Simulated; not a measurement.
This guess for Co3Ge4Ru is about to be relaxed.

```
Co Ge Ru
1.0
     3.50602    2.02420    2.86266
    -3.50602    2.02420    2.86266
     0.00000   -4.04841    2.86266
Co Ge Ru
3 4 1
Direct
  0.37749 0.87749 0.12251
  0.12251 0.37749 0.87749
  0.87749 0.12251 0.37749
  0.08602 0.58602 0.41398
  0.41398 0.08602 0.58602
  0.91398 0.91398 0.91398
  0.58602 0.41398 0.08602
  0.62251 0.62251 0.62251
```

These are results of DFT PBE, scalar-relativistic, plane waves, PAW, not measurements. Cutoff 420 eV, Gaussian smearing, Γ-centred meshes. Cell and atoms relax first on a coarse mesh and then on a finer one. In between, the cell is made exact in the group found at 0.06 Å. In metals the finer mesh still leaves noise of several meV/atom or more. The steps can't lower the symmetry of their start. Collinear spin, starting moments Co 3.0 (×3) μB.

A guess keeps its type if space group and coordination stay and the shape of the cell changes little (axis ratios within about 15 %, angles within 6°); the volume may change.

**Question.** Does this structure survive the relaxation?

**Answer.** It keeps its type. The symmetry stays R3 (No. 146). The volume per atom shrinks by 13.9 %, from 15.2 to 13.1 Å³. The shortest distance goes from 2.50 Å (Co–Ge and Ge–Ru) to 2.37 Å (Co–Ge). The ratio c/a of the conventional cell changes by a factor of 1.00. Counting neighbours within 15 % of an atom's shortest distance, the start has Co 7, Ge 7, Ru 7 and the end Co 7, Ge 7, Ru 7.

The last run used collinear spin, a 12×12×12 mesh for its 8-atom cell and Gaussian smearing of 0.10 eV. Another magnetic order may lie lower. A structure relaxed within its symmetry needn't be a true minimum.

Wall-clock times with 8 atoms in the input, where recorded: PBE single point, 15 s; PBE cell relaxation (3 runs), 48 s to 10 min each. They ran on 4 threads of Intel Xeon Platinum 8259CL (Skylake/Cascade Lake). Launch command: `dft run input.yaml --threads 4 --pin off --max-ram 8192MiB --backend cpu --events-out ev --progress --plain --runs-dir out`. Each time covers all that its run computed. The hosts were shared, so the times are rough. The program was a development build.
